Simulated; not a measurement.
Theory: DFT PBE, scalar-relativistic, plane waves, PAW. All cells share a 420 eV cutoff and Γ-centred k meshes spaced at most about 0.3 Å⁻¹ (about 0.25 or finer for metals, 2π included). No spin polarisation.

All energies are static (0 K, no zero-point motion).

Compare these two cells of LiSc₄, each relaxed at this level.

A. Space group Pm-3m (No. 221), cubic, a = 5.230 Å. Li is surrounded by 12 Sc at 3.70 Å; around Sc on a site of symmetry 4/mmm lie 2 Sc at 2.61 Å, 4 Li at 3.70 Å and 8 Sc at 3.70 Å; around Sc on a site of symmetry m-3m lie 6 Sc at 2.61 Å.

B. Space group P-43m (No. 215), cubic, a = 4.944 Å. Around Li lie 4 Sc at 2.44 Å; around Sc lie 1 Li at 2.44 Å, 3 Sc at 3.00 Å and 6 Sc at 3.53 Å.

Problem. Which would you expect to be lower, and how large is the difference?

Solution. B is lower, by 288 meV/atom. A has space group Pm-3m (No. 221), 28.6 Å³/atom and no gap on its mesh; B has space group P-43m (No. 215), 24.2 Å³/atom and no gap. Counting all near atoms (those within 1.25 times the shortest distance at each site; a plus sign parts nearer from farther groups; a slash parts the counts of unlike sites), A has Li 12+8, Sc 2/6 and B has Li 4, Sc 1+3. The denser one is the lower, and pressure would at first widen the difference. Even the lower one lies +0.48 eV/atom against the reference forms of the elements (uncorrected), so neither is stable at this level. Both come from invented guesses.

Cells relaxed within their symmetry can be saddle points.
